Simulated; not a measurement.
Is this structure of NbN stable?

Atoms and cell were relaxed at zero pressure (-4.7 % in volume from the start). The relaxed cell:

```xyz
4
Lattice="2.2103 2.2103 0.0000 -2.2103 2.2103 0.0000 0.0000 0.0000 4.4211" Properties=species:S:1:pos:R:3 pbc="T T T"
Nb    0.0000    0.0000    0.0000
Nb    0.0000    2.2103    2.2105
N     0.0000    0.0000    2.2105
N     0.0000    2.2103    0.0000
```

Space group Fm-3m (No. 225); conventional cell a = 4.421 Å, b = 4.421 Å, c = 4.421 Å, α = 90.00°, β = 90.00°, γ = 90.00°.

Computed with plane-wave PAW DFT: PBE, 420 eV cutoff, 7×7×5 Γ-centred mesh, fermi-dirac occupations of width 0.100 eV. Spin: collinear; no U, no spin-orbit coupling.

Task: Where does it lie against the elements?

Result: -0.966 eV an atom at 0 K against the elements' lowest computed crystals and the free molecules of gases, with no empirical correction.

Task: Does it lie on the convex hull?

Result: Among the phases that we computed and relaxed alike, the lowest mixture with other formulas is 21 % Nb2N + 79 % Nb5N6 (shares of atoms). The cell lies 96 meV an atom above it, so it would gain by splitting into them. A better structure of the same formula lies lower still, 167 meV an atom under this cell.

The start was: a known structure type with other elements put in, at an estimated volume. An invented cell need not be a known compound.

Caveats: differences under 20 meV an atom lie within the error of meshes and cutoff; the relaxation keeps the start's symmetry, so a distorted cell may lie lower.

The run behind this (4 atoms in its input) took 25 s (wall time) on 2 threads (processor not recorded). Command: `dft run input.yaml --threads 2 --pin off --max-ram 4096MiB --backend cpu --events-out ev --progress --plain --runs-dir out`. The program was a development build.
